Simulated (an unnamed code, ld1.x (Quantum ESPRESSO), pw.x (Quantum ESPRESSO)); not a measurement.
# From atom to crystal: TM potential for Ta (Z = 73)

Ta (Z = 73), norm-conserving Troullier–Martins (Kleinman–Bylander form), made with ld1.x (Quantum ESPRESSO) 7.5 (PBE, scalar-relativistic). Core [Xe] 4f14, reference 5d3 6s0 6p0 (charge +2). Waves: 6p (bound, empty): rc 3.14 bohr; 5d (bound): rc 2.32 bohr; 6s (bound, empty): rc 2.70 bohr. Local part: the s channel. Core correction: Bessel-smoothed model core, default radius (core density twice the valence density).

Atomic tests: cutoffs needed: 30 Ry and 35 Ry (the cutoffs (Ry, on a coarse ladder) from which the occupation-weighted sum of valence levels, in a spherical-Bessel basis at the reference potential, stays within 10 and 1 mRy of its value at 400 Ry); ghost test: no extra level below or beside the all-electron valence levels (p, d, s, f tested) (spherical-Bessel basis up to 400 Ry, 20 bohr box); largest excitation error: -178 meV (all-electron minus pseudo) for 5d2 6s0 6p0, out of 7 test configurations.

Crystal test: fcc Ta in pw.x 7.5, no spin, 13³ k-points, Fermi–Dirac smearing 0.01 Ry, cutoffs 50/200 Ry. The reference is all-electron LAPW (unnamed code) with the same functional, mesh and smearing; V0 and B0 come from Birch–Murnaghan fits to the pressures at five volumes. Errors are pseudo minus all-electron; Δ is the rms difference of the E(V) curves that follow from these fits, minima aligned, over ±6 % about the mean V0. Mesh and smearing are coarse, so the numbers serve the comparison and aren't converged zero-temperature values; the lattice is a test structure that the element need not adopt.

All-electron: a0 = 4.224 Å (V0 = 18.84 Å³/atom), B0 = 188.4 GPa.

Problem. How far does the potential miss the all-electron equation of state?

Solution. mean pressure error (GPa): +2.89; a0 (Å): 4.245; a0 error (%): +0.49; B0 error (%): +2.9; Δ (meV/atom): 11.7. The largest radius (3.14 bohr) exceeds half the bond length (2.83 bohr), so the spheres overlap, which is one possible source of error among others. This is a poor potential for the solid.

```json
{"V (Å³/atom)": "17.984", "P all-electron (GPa)": "9.60", "P pseudo (GPa)": "13.38"}
{"V (Å³/atom)": "18.458", "P all-electron (GPa)": "4.06", "P pseudo (GPa)": "7.33"}
{"V (Å³/atom)": "18.931", "P all-electron (GPa)": "-0.85", "P pseudo (GPa)": "1.97"}
{"V (Å³/atom)": "19.404", "P all-electron (GPa)": "-5.22", "P pseudo (GPa)": "-2.77"}
{"V (Å³/atom)": "19.878", "P all-electron (GPa)": "-9.10", "P pseudo (GPa)": "-6.98"}
```

Problem. At the middle volume, how do free energy and pressure move when the wave cutoff is lowered (ecutrho kept at four times it)?

Solution.

```csv
cutoff (Ry),shift of F (meV/atom),shift of P (GPa)
22,+330.1,-13.87
30,+9.9,-0.81
40,+1.5,+0.01
```

Input at the middle volume:

```
&control
  calculation='scf', prefix='x', pseudo_dir='./', outdir='./tmp', tstress=.true., disk_io='low'
/
&system
  ibrav=0, nat=1, ntyp=1, ecutwfc=50, ecutrho=200, nbnd=9,
  occupations='smearing', smearing='fd', degauss=0.01
/
&electrons
  conv_thr=1e-09, mixing_beta=0.4, electron_maxstep=70
/
ATOMIC_SPECIES
Ta 1.0 Ta.UPF
CELL_PARAMETERS angstrom
  0.00000000 2.11534489 2.11534489
  2.11534489 0.00000000 2.11534489
  2.11534489 2.11534489 0.00000000
ATOMIC_POSITIONS crystal
Ta 0.0000 0.0000 0.0000
K_POINTS automatic
13 13 13 0 0 0
```

```bash
pw.x < Ta.scf.in > Ta.scf.out
```

Lines of the output:

```
Message from routine setup:
     using ibrav=0 with symmetry is DISCOURAGED, use correct ibrav instead
     lattice parameter (alat)  =       5.6532  a.u.
     unit-cell volume          =     127.7527 (a.u.)^3
     number of electrons       =         5.00
     number of Kohn-Sham states=            9
     kinetic-energy cutoff     =      50.0000  Ry
     charge density cutoff     =     200.0000  Ry
     scf convergence threshold =      1.0E-09
     Exchange-correlation= PBE
     number of k points=    84  Fermi-Dirac smearing, width (Ry)=  0.0100
     iteration #  1     ecut=    50.00 Ry     beta= 0.40
     total energy              =     -31.80706295 Ry
     estimated scf accuracy    <       0.79107058 Ry
     iteration #  2     ecut=    50.00 Ry     beta= 0.40
     total energy              =     -31.70055845 Ry
     estimated scf accuracy    <       0.19295334 Ry
     iteration #  3     ecut=    50.00 Ry     beta= 0.40
     total energy              =     -31.73522896 Ry
     estimated scf accuracy    <       0.00436472 Ry
     iteration #  4     ecut=    50.00 Ry     beta= 0.40
     total energy              =     -31.73621765 Ry
     estimated scf accuracy    <       0.00008567 Ry
     iteration #  5     ecut=    50.00 Ry     beta= 0.40
     total energy              =     -31.73617962 Ry
     estimated scf accuracy    <       0.00017439 Ry
     iteration #  6     ecut=    50.00 Ry     beta= 0.40
     total energy              =     -31.73620206 Ry
     estimated scf accuracy    <       0.00000114 Ry
     iteration #  7     ecut=    50.00 Ry     beta= 0.40
     total energy              =     -31.73620248 Ry
     estimated scf accuracy    <       0.00000002 Ry
     iteration #  8     ecut=    50.00 Ry     beta= 0.40
     total energy              =     -31.73620248 Ry
     estimated scf accuracy    <          4.5E-09 Ry
     iteration #  9     ecut=    50.00 Ry     beta= 0.40
     the Fermi energy is    11.6121 ev
!    total energy              =     -31.73620248 Ry
     estimated scf accuracy    <          3.3E-10 Ry
     smearing contrib. (-TS)   =      -0.00549174 Ry
     The total energy is F=E-TS. E is the sum of the following terms:
     one-electron contribution =       8.31584937 Ry
     hartree contribution      =       0.05494195 Ry
     xc contribution           =     -25.76456967 Ry
     ewald contribution        =     -14.33693239 Ry
     convergence has been achieved in   9 iterations
          total   stress  (Ry/bohr**3)                   (kbar)     P=       19.72
```

The run at the middle volume (84 k-points, 9 iterations) took about 6 s on one core of a shared host (Neoverse-V1, 32 threads, 247 GiB, load 11).
